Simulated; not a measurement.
Method: DFT PBE, scalar-relativistic, plane waves, PAW. Settings: cutoff 420 eV, Γ-centred meshes spaced at most about 0.3 Å⁻¹, and about 0.25 Å⁻¹ or finer for metals (2π included), Gaussian smearing. No spin polarisation.

All energies are static (0 K, no zero-point motion).

Two forms of Li3Ta2O were relaxed alike.

A.

```yaml
crystal:
  lattice:
    - [2.77897, 0.00000, 0.00000]
    - [0.00000, 2.77897, 0.00000]
    - [0.00000, 0.00000, 10.79788]
  atoms:
    - { symbol: Li, position: [0.50000, 0.50000, 0.00000] }
    - { symbol: Li, position: [0.00000, 0.50000, 0.39948] }
    - { symbol: Li, position: [0.50000, 0.00000, 0.60052] }
    - { symbol: Ta, position: [0.00000, 0.50000, 0.80655] }
    - { symbol: Ta, position: [0.50000, 0.00000, 0.19345] }
    - { symbol: O, position: [0.00000, 0.00000, 0.00000] }
```

B.

```yaml
crystal:
  lattice:
    - [4.11527, 0.00000, 0.00000]
    - [0.00000, 4.11527, 0.00000]
    - [0.00000, 0.00000, 6.24178]
  atoms:
    - { symbol: Li, position: [0.00000, 0.00000, 0.31139] }
    - { symbol: Li, position: [0.00000, 0.00000, 0.68861] }
    - { symbol: Li, position: [0.50000, 0.50000, 0.50000] }
    - { symbol: Ta, position: [0.50000, 0.00000, 0.00000] }
    - { symbol: Ta, position: [0.00000, 0.50000, 0.00000] }
    - { symbol: O, position: [0.50000, 0.50000, 0.00000] }
```

Problem. Which form is favoured at zero pressure, and by what margin per atom?

Solution. B is lower, by 32 meV/atom. A has space group P-4m2 (No. 115), 13.9 Å³/atom and no gap on its mesh; B has space group P4/mmm (No. 123), 17.6 Å³/atom and no gap. Counting Li or Ta atoms around O (for each partner element, those within 1.25 times its shortest distance or 1.15 times the sum of covalent radii, where it is the nearest in units of that sum or under 1.3), A has O 8 and B has O 4. The lower one is the more open, so pressure narrows the difference. In A, Li on a site of symmetry -4m2 has 4 O at 1.97 Å, 4 Ta at 2.51 Å and 4 Li at 2.78 Å; Ta has 2 Li at 2.51 Å, 2 O at 2.51 Å, 4 Ta at 2.78 Å and 4 Li at 2.97 Å; around O lie 4 Li at 1.97 Å and 4 Ta at 2.51 Å; 1 more site not described. In B, Li on a site of symmetry 4mm is surrounded by 1 Li at 2.35 Å, 4 Ta at 2.83 Å and 4 Li at 3.14 Å; Ta is surrounded by 2 O at 2.06 Å, 4 Li at 2.83 Å and 4 Ta at 2.91 Å; around O lie 4 Ta at 2.06 Å and 2 Li at 3.12 Å; 1 more site not described. Both come from invented guesses. The lowest form computed isn't among them: it has space group P-3m1 (No. 164), 15.1 Å³/atom and lies 169 meV/atom below the best shown.

Spin–orbit coupling, which can matter for Ta, is left out. A magnetic state wasn't ruled out in cells without spin, among them P-4m2, P4/mmm. Cells relaxed within their symmetry can be saddle points. Some candidate types were left out of the draw beforehand, so a known form may be missing.
